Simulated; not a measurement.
# Structures of Bi₂As: which is lowest?

Plane-wave DFT with scalar-relativistic PAW potentials, cutoff 420 eV, Γ-centred meshes chosen by cell and gap, Gaussian smearing with energies taken to zero width. Every cell was relaxed (cell and atoms) in a run of its own, within the symmetry of its start. Functional: PBE.

Relaxed structures (starts from databases or built by putting these elements on another compound's sites):
A. R-3m, 3 atoms in the computed cell, a = 4.103 Å, c = 18.352 Å; sites (symmetry × multiplicity) Bi 3m × 6, As -3m × 3; start: built
B. I4/mmm, 3 atoms in the computed cell, a = 3.802 Å, c = 11.570 Å; sites (symmetry × multiplicity) Bi 4mm × 4, As 4/mmm × 2; start: built
C. P6/mmm, 3 atoms in the computed cell, a = 5.499 Å, c = 3.235 Å; sites (symmetry × multiplicity) Bi -6m2 × 2, As 6/mmm × 1; start: built

Task: Rank them by energy. Could pressure change the order?

Result:
| structure | group | E − E(lowest) (meV/atom) | V (Å³/atom) | gap on mesh (eV) |
| --- | --- | --- | --- | --- |
| A | R-3m | 0.0 | 29.73 | 0.00 |
| B | I4/mmm | 77 | 27.87 | 0.00 |
| C | P6/mmm | 249 | 28.24 | 0.00 |

A is lowest, 77 meV/atom under B. B is denser by 1.86 Å³/atom, so pressure favours it: ΔE/ΔV, with ΔE in eV and 1 eV/Å³ = 160.2 GPa, gives about 7 GPa for equal enthalpy if both cells were rigid, a rough figure since the two compress differently. Other structures may lie lower than all of these, and vibrations aren't counted.

Spin-orbit coupling is left out, which matters for the bands of heavy elements. For Tl, Pb and Bi spin-orbit coupling shifts energies too.

Time and hardware: 3 timed runs behind this (PBE cell relaxation; inputs of 3 atoms) needed 2 to 4.7 min of wall time each, on one thread of Intel Xeon Platinum 8259CL (Skylake/Cascade Lake). Launch command: `dft run input.yaml --threads 1 --pin off --max-ram 2560MiB --backend cpu --events-out ev --progress --plain --runs-dir out`. The hosts were shared with other jobs. The program was a development build.
